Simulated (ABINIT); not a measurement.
**ZnS (F-43m): Raman and infrared activity**

Aim: Raman and infrared lines of ZnS (F-43m).

Calculated with ABINIT 10.8.3; DFT LDA, scalar-relativistic, plane waves, PseudoDojo norm-conserving pseudopotentials.

The database entry behind the starting cell differs from later determinations by our own check (about 0.1 % short), so it need not match the best structure at ambient conditions.

### Step 1. The structure

It takes space group F-43m (No. 216, cubic). The conventional cell has a = 5.404 Å, b = 5.404 Å, c = 5.404 Å, α = 90.00°, β = 90.00°, γ = 90.00°. Nearest to Zn lie 4 S at 2.34 Å. Nearest to S lie 4 Zn at 2.34 Å. Farther neighbours and most contacts between anions are not listed.

### Step 2. A first look

A first run with smearing and empty bands tells whether the crystal has a gap, which decides between fixed occupations and smearing later on.

probe.abi

```
# ground state
tolvrs 1.0d-08
prtden 1
prtwf 1

# basis, mesh and filling
ecut 38.0
ngkpt 6 6 6
nshiftk 1
shiftk 0.0 0.0 0.0
istwfk *1
occopt 7
tsmear 0.005
nband 20
nstep 100
diemac 9.0
prtebands 0
prtgsr 0

# cell and atoms
acell 7.221031002 7.221031002 7.221031002
rprim 
    -0.7071067812 0.0 0.7071067812
    0.0 0.7071067812 0.7071067812
    -0.7071067812 0.7071067812 0.0
ntypat 2
znucl 30 16
natom 2
typat 1 2
xred 
    0.25 0.25 0.25
    0.0 0.0 0.0
pp_dirpath "./pseudo"
pseudos "Zn.upf, S.upf"
```

Run with:

```sh
$ OMP_NUM_THREADS=1 mpirun -n 8 abinit probe.abi > probe.log
```

Numbers of over 12 decimals in the logs are rounded to 6 here.

probe.abo, the main output file:

```text
[banners, grids, parts of the stress and lines that vanish by symmetry left out]
- input  file    -> probe.abi
- output file    -> probe.abo
- root for input  files -> probei
[...]
Symmetries : space group F-4 3 m (#216); Bravais cF (face-center cubic)
[...]
mpw =        2998          nfft =       91125          nkpt =          16
[...]
== DATASET  1 ==================================================================
[...]
cutoff_energies: {ecut:  38.0, pawecutdg:  -1.0, }
[...]
ETOT  1  -219.37846422202    -2.194E+02 2.909E-01 5.366E+02
 ETOT  2  -219.95883442180    -5.804E-01 3.051E-02 6.201E+02
 ETOT  3  -220.03761470752    -7.878E-02 4.623E-03 1.754E+01
 ETOT  4  -220.03864070032    -1.026E-03 8.924E-04 5.489E+00
 ETOT  5  -220.03914687710    -5.062E-04 5.062E-04 9.425E-01
[...]
ETOT  9  -220.03927003180    -1.190E-10 1.209E-05 5.140E-08
 ETOT 10  -220.03927003184    -3.243E-11 2.738E-05 1.929E-10
 At SCF step   10       vres2   =  1.93E-10 < tolvrs=  1.00E-08 =>converged.
[...]
sigma(1 1)=  1.70176165E-04  sigma(3 2)=  0.00000000E+00
  sigma(2 2)=  1.70176165E-04  sigma(3 1)=  0.00000000E+00
  sigma(3 3)=  1.70176165E-04  sigma(2 1)=  0.00000000E+00
[...]
convergence: {deltae: -3.243E-11, res2:  1.929E-10, residm:  2.738E-05, diffor: null, }
etotal    :  -2.20039270E+02
[...]
sigma(1 1)=  1.70176165E-04  sigma(3 2)=  0.00000000E+00
  sigma(2 2)=  1.70176165E-04  sigma(3 1)=  0.00000000E+00
  sigma(3 3)=  1.70176165E-04  sigma(2 1)=  0.00000000E+00
[...]
- sigma(1 1)=  5.00675564E+00  sigma(3 2)=  0.00000000E+00
- sigma(2 2)=  5.00675564E+00  sigma(3 1)=  0.00000000E+00
- sigma(3 3)=  5.00675564E+00  sigma(2 1)=  0.00000000E+00
[...]
fcart      4.4396859283E-48 -1.0299709194E-31 -1.0299709194E-31
           strten      1.7017616534E-04  1.7017616534E-04  1.7017616534E-04
================================================================================

[key lines of the parts left out:]
pressure_GPa:  -5.0068E+00
```

It took 13 s on 8 MPI ranks of Arm Neoverse N1, shared host.

Numbers from this step:

```
volume per atom   : 19.73 Å³
pressure          : -5.007 GPa
gap on the k-mesh : 1.857 eV
```

A gap of 1.9 eV opens on this mesh, so the crystal is taken as an insulator; the printed pressure holds the stress of the finite basis too.

### Step 3. Relaxation

The harmonic expansion needs vanishing forces, and a free crystal bears no stress, so cell and atoms are brought to rest. Stress is more sensitive to the basis than forces are: the last 3 Ha under the cutoff are smoothed with ecutsm, and the cutoff is raised above that of the later runs.

relax.abi

```
# relaxation
ionmov 2
optcell 2
dilatmx 1.08
ntime 40
tolmxf 1.0d-05
tolvrs 1.0d-14
prtwf 0
prtden 0
chksymtnons 0

# basis, mesh and filling
ecut 47.0
ecutsm 3.0
ngkpt 10 10 10
nshiftk 1
shiftk 0.0 0.0 0.0
istwfk *1
occopt 1
nband 13
nstep 100
diemac 9.0
prtebands 0
prtgsr 0

# cell and atoms
acell 7.221031002 7.221031002 7.221031002
rprim 
    -0.7071067812 0.0 0.7071067812
    0.0 0.7071067812 0.7071067812
    -0.7071067812 0.7071067812 0.0
ntypat 2
znucl 30 16
natom 2
typat 1 2
xred 
    0.25 0.25 0.25
    0.0 0.0 0.0
pp_dirpath "./pseudo"
pseudos "Zn.upf, S.upf"
```

Run with:

```sh
$ OMP_NUM_THREADS=1 mpirun -n 8 abinit relax.abi > relax.log
```

relax.abo, the main output file:

```text
[banners, grids, parts of the stress and lines that vanish by symmetry left out]
- input  file    -> relax.abi
- output file    -> relax.abo
- root for input  files -> relaxi
[...]
Symmetries : space group F-4 3 m (#216); Bravais cF (face-center cubic)
[...]
mpw =        5194          nfft =      125000          nkpt =          47
[...]
== DATASET  1 ==================================================================
[...]
cutoff_energies: {ecut:  47.0, pawecutdg:  -1.0, }
[...]
ETOT  1  -210.79400808150    -2.108E+02 3.237E-01 4.591E+04
 ETOT  2  -211.67866417146    -8.847E-01 2.342E-01 9.803E+04
 ETOT  3  -218.93714335431    -7.258E+00 7.546E-02 1.312E+04
 ETOT  4  -219.54166769637    -6.045E-01 3.496E-03 6.352E+03
 ETOT  5  -219.78652925645    -2.449E-01 2.554E-03 3.070E+03
[...]
At SCF step   21       vres2   =  3.37E-16 < tolvrs=  1.00E-14 =>converged.
[...]
sigma(1 1)=  1.56717901E-04  sigma(3 2)=  0.00000000E+00
  sigma(2 2)=  1.56717901E-04  sigma(3 1)=  0.00000000E+00
  sigma(3 3)=  1.56717901E-04  sigma(2 1)=  0.00000000E+00
[...]
convergence: {deltae:  9.351E-12, res2:  3.365E-16, residm:  3.764E-16, diffor: null, }
etotal    :  -2.20039562E+02
[...]
ETOT  1  -220.01124995287    -2.200E+02 1.218E-02 3.585E+02
[...]
At SCF step   14       vres2   =  2.08E-17 < tolvrs=  1.00E-14 =>converged.
[...]
sigma(1 1)=  1.24278108E-04  sigma(3 2)=  0.00000000E+00
  sigma(2 2)=  1.24278108E-04  sigma(3 1)=  0.00000000E+00
  sigma(3 3)=  1.24278108E-04  sigma(2 1)=  0.00000000E+00
[...]
convergence: {deltae:  1.828E-11, res2:  2.079E-17, residm:  2.474E-18, diffor: null, }
etotal    :  -2.20040088E+02
[...]
ETOT  1  -219.74294439091    -2.197E+02 2.559E+00 4.120E+03
[...]
At SCF step   14       vres2   =  2.03E-15 < tolvrs=  1.00E-14 =>converged.
[...]
sigma(1 1)= -1.28902625E-05  sigma(3 2)=  0.00000000E+00
  sigma(2 2)= -1.28902625E-05  sigma(3 1)=  0.00000000E+00
  sigma(3 3)= -1.28902625E-05  sigma(2 1)=  0.00000000E+00
[...]
convergence: {deltae: -3.129E-11, res2:  2.027E-15, residm:  6.705E-18, diffor: null, }
etotal    :  -2.20040861E+02
[...]
ETOT  1  -220.03710136036    -2.200E+02 1.130E-06 4.444E+01
[...]
At SCF step   12       vres2   =  8.52E-15 < tolvrs=  1.00E-14 =>converged.
[...]
sigma(1 1)=  8.62615453E-07  sigma(3 2)=  0.00000000E+00
  sigma(2 2)=  8.62615453E-07  sigma(3 1)=  0.00000000E+00
  sigma(3 3)=  8.62615453E-07  sigma(2 1)=  0.00000000E+00
[...]
convergence: {deltae:  9.777E-12, res2:  8.516E-15, residm:  4.484E-17, diffor: null, }
etotal    :  -2.20040868E+02
[...]
ETOT  1  -220.04085409036    -2.200E+02 4.805E-08 1.690E-01
[...]
ETOT 10  -220.04086810375    -2.720E-11 7.765E-17 1.274E-13
 ETOT 11  -220.04086810374     1.285E-11 2.469E-18 2.084E-15
 At SCF step   11       vres2   =  2.08E-15 < tolvrs=  1.00E-14 =>converged.
[...]
sigma(1 1)=  5.24166856E-09  sigma(3 2)=  0.00000000E+00
  sigma(2 2)=  5.24166856E-09  sigma(3 1)=  0.00000000E+00
  sigma(3 3)=  5.24166856E-09  sigma(2 1)=  0.00000000E+00
[...]
convergence: {deltae:  1.285E-11, res2:  2.084E-15, residm:  2.469E-18, diffor: null, }
etotal    :  -2.20040868E+02
[...]
At Broyd/MD step   5, gradients are converged :
[...]
sigma(1 1)=  5.24166856E-09  sigma(3 2)=  0.00000000E+00
  sigma(2 2)=  5.24166856E-09  sigma(3 1)=  0.00000000E+00
  sigma(3 3)=  5.24166856E-09  sigma(2 1)=  0.00000000E+00
[...]
- sigma(1 1)=  1.54215213E-04  sigma(3 2)=  0.00000000E+00
- sigma(2 2)=  1.54215213E-04  sigma(3 1)=  0.00000000E+00
- sigma(3 3)=  1.54215213E-04  sigma(2 1)=  0.00000000E+00
[...]
fcart     -1.0511383424E-31 -7.3579683966E-31  4.2045533695E-31
           strten      5.2416685558E-09  5.2416685558E-09  5.2416685575E-09
================================================================================

[key lines of the parts left out:]
pressure_GPa:  -1.5422E-04
Total energy (etotal) [Ha]= -2.20040868103739E+02
```

Run time: 3 min. Hardware: 8 MPI ranks; 24 min of CPU time.

Step by step:

```csv
step,energy less that of the first step (eV),largest force (eV/Å),volume (Å³)
1,0.0000,0.0000,39.45
2,-0.0143,0.0000,38.90
3,-0.0353,0.0000,36.96
4,-0.0355,0.0000,37.13
5,-0.0355,0.0000,37.12
```

```csv
"conventional cell, symmetrised",before,after,change
a (Å),5.404,5.295,-2.0 %
b (Å),5.404,5.295,-2.0 %
c (Å),5.404,5.295,-2.0 %
volume (Å³/atom),19.73,18.56,-5.9 %
```

The relaxed structure:

```xyz
2
Lattice="-2.6476 0.0000 2.6476 0.0000 2.6476 2.6476 -2.6476 2.6476 0.0000" Properties=species:S:1:pos:R:3 pbc="T T T"
Zn   -1.3238    1.3238    1.3238
S     0.0000    0.0000    0.0000
```

Read from the output:

```yaml
volume_per_atom: 18.56 Å³
pressure: -1.54e-4 GPa
```

The volume changes by -5.9 % in this run and stands -5.9 % from the first cell.

### Step 4. Self-consistent run for the response

First-order wavefunctions inherit every error of the ground state, hence the very tight tolvrs. The mesh is shifted off Γ, since shifted meshes converge sums over the zone faster.

gs.abi

```
# ground state
tolvrs 1.0d-16
prtden 1
prtwf 1

# basis, mesh and filling
ecut 38.0
ngkpt 8 8 8
nshiftk 4
shiftk 
    0.5 0.5 0.5
    0.5 0.0 0.0
    0.0 0.5 0.0
    0.0 0.0 0.5
istwfk *1
occopt 1
nband 13
nstep 100
diemac 9.0
prtebands 0
prtgsr 0

# cell and atoms
acell 7.075616634 7.075616634 7.075616634
rprim 
    -0.7071067812 0.0 0.7071067812
    0.0 0.7071067812 0.7071067812
    -0.7071067812 0.7071067812 0.0
ntypat 2
znucl 30 16
natom 2
typat 1 2
xred 
    0.25 0.25 0.25
    0.0 0.0 0.0
pp_dirpath "./pseudo"
pseudos "Zn.upf, S.upf"
```

Run with:

```sh
$ OMP_NUM_THREADS=1 mpirun -n 8 abinit gs.abi > gs.log
```

gs.abo, the main output file:

```text
[banners, grids, parts of the stress and lines that vanish by symmetry left out]
- input  file    -> gs.abi
- output file    -> gs.abo
- root for input  files -> gsi
[...]
Symmetries : space group F-4 3 m (#216); Bravais cF (face-center cubic)
[...]
mpw =        2821          nfft =       64000          nkpt =          60
[...]
== DATASET  1 ==================================================================
[...]
cutoff_energies: {ecut:  38.0, pawecutdg:  -1.0, }
[...]
ETOT  1  -211.84461993680    -2.118E+02 2.892E-01 2.096E+04
 ETOT  2  -212.96927396166    -1.125E+00 2.148E-01 4.393E+04
 ETOT  3  -219.07899805007    -6.110E+00 6.340E-02 6.106E+03
 ETOT  4  -219.60792024309    -5.289E-01 6.468E-03 2.909E+03
 ETOT  5  -219.83236163501    -2.244E-01 1.043E-03 1.330E+03
[...]
ETOT 21  -220.04071635169    -1.194E-11 4.673E-18 3.647E-16
 ETOT 22  -220.04071635169    -6.736E-12 2.272E-19 8.971E-17
 At SCF step   22       vres2   =  8.97E-17 < tolvrs=  1.00E-16 =>converged.
[...]
sigma(1 1)=  1.50957000E-05  sigma(3 2)=  0.00000000E+00
  sigma(2 2)=  1.50957000E-05  sigma(3 1)=  0.00000000E+00
  sigma(3 3)=  1.50957000E-05  sigma(2 1)=  0.00000000E+00
[...]
convergence: {deltae: -6.736E-12, res2:  8.971E-17, residm:  2.272E-19, diffor: null, }
etotal    :  -2.20040716E+02
[...]
sigma(1 1)=  1.50957000E-05  sigma(3 2)=  0.00000000E+00
  sigma(2 2)=  1.50957000E-05  sigma(3 1)=  0.00000000E+00
  sigma(3 3)=  1.50957000E-05  sigma(2 1)=  0.00000000E+00
[...]
- sigma(1 1)=  4.44130826E-01  sigma(3 2)=  0.00000000E+00
- sigma(2 2)=  4.44130826E-01  sigma(3 1)=  0.00000000E+00
- sigma(3 3)=  4.44130826E-01  sigma(2 1)=  0.00000000E+00
[...]
fcart     -5.2556917118E-32  5.2556917118E-32 -1.5767075135E-31
           strten      1.5095699956E-05  1.5095699956E-05  1.5095699956E-05
================================================================================

[key lines of the parts left out:]
pressure_GPa:  -4.4413E-01
```

Wall time 39 s (8 MPI ranks); 5.1 min of CPU time.

Numbers from this step:

| Property | Result |
| --- | --- |
| pressure | -0.4441 GPa |

The cell stands at -0.44 GPa: the relaxation ran with a smoothed and higher cutoff and on another k mesh.

### Step 5. Empty bands

Empty bands on the ground state's density check that the gap assumed so far is there in this cell.

gap.abi

```
# empty bands on the ground state's density
iscf -2
getden_filepath "gso_DEN"
tolwfr 1.0d-12
nbdbuf 2
prtwf 0

# basis, mesh and filling
ecut 38.0
ngkpt 12 12 12
nshiftk 1
shiftk 0.0 0.0 0.0
istwfk *1
occopt 1
nband 17
nstep 100
diemac 9.0
prtebands 0
prtgsr 0

# cell and atoms
acell 7.075616634 7.075616634 7.075616634
rprim 
    -0.7071067812 0.0 0.7071067812
    0.0 0.7071067812 0.7071067812
    -0.7071067812 0.7071067812 0.0
ntypat 2
znucl 30 16
natom 2
typat 1 2
xred 
    0.25 0.25 0.25
    0.0 0.0 0.0
pp_dirpath "./pseudo"
pseudos "Zn.upf, S.upf"
```

Run with:

```sh
$ OMP_NUM_THREADS=1 mpirun -n 8 abinit gap.abi > gap.log
```

gap.abo, the main output file:

```text
[banners, grids, parts of the stress and lines that vanish by symmetry left out]
- input  file    -> gap.abi
- output file    -> gap.abo
- root for input  files -> gapi
[...]
Symmetries : space group F-4 3 m (#216); Bravais cF (face-center cubic)
[...]
mpw =        2826          nfft =       64000          nkpt =          72
[...]
== DATASET  1 ==================================================================
[...]
cutoff_energies: {ecut:  38.0, pawecutdg:  -1.0, }
[...]
-outvars: echo values of variables after computation
            acell      7.0756166340E+00  7.0756166340E+00  7.0756166340E+00 Bohr
================================================================================
```

It took 19 s on 8 MPI ranks.

Numbers from this step:

```yaml
gap_on_the_k_mesh: 2.129 eV
```

In this cell the gap on the mesh is 2.1 eV, direct, so fixed occupations hold.

[end of part 1 of 3]

[Host names and launcher messages were left out of these logs when they were recorded.]

[Logs are printed without paths, hosts, clocks, repeated set-up lines and the standing remarks that a program may print on its own settings, such as how far it seeks lower states.]

[Hosts, paths, dates, database ids (printed as entryN), source tags and the programs' standing remarks are cut or masked in the printed files.]
